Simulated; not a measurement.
**AuBr (Cmme) at 3 levels of theory**

One geometry, relaxed with PBE+D3(BJ); plane waves with PAW potentials, scalar-relativistic. No spin polarisation. Gaps are the least over mesh and band path; pressure is positive in compression.

Space group Cmme (No. 67). a = 5.833 Å, b = 5.995 Å, c = 6.323 Å, α = 90.00°, β = 90.00°, γ = 90.00°
```tsv
atom	site	symmetry	x	y	z
Au	4e	.2/m.	0.2500	0.2500	0.0000
Br	4g	mm2	0.5000	0.7500	0.3190
```

```
     level  cutoff (eV)  k mesh  gap (eV)  pressure (GPa)
PBE+D3(BJ)          420   8×8×4      1.33             0.0
    r2SCAN          500   8×8×4      1.65             0.3
       LDA          420   8×8×4      1.16            -3.6
```

Spin-orbit coupling matters for the bands of heavy elements and is left out. The cell holds layers, chains or molecules whose binding is poorly described in rows without D3.

The structure comes from a generated guess; another structure or a mixture of phases may lie lower.

Timing: 4 of the runs behind this (inputs of 4 atoms) took 17 to 88 s of wall time each, on one thread of Intel Xeon Platinum 8488C (Sapphire Rapids). The hosts were shared, and the program was a development build.
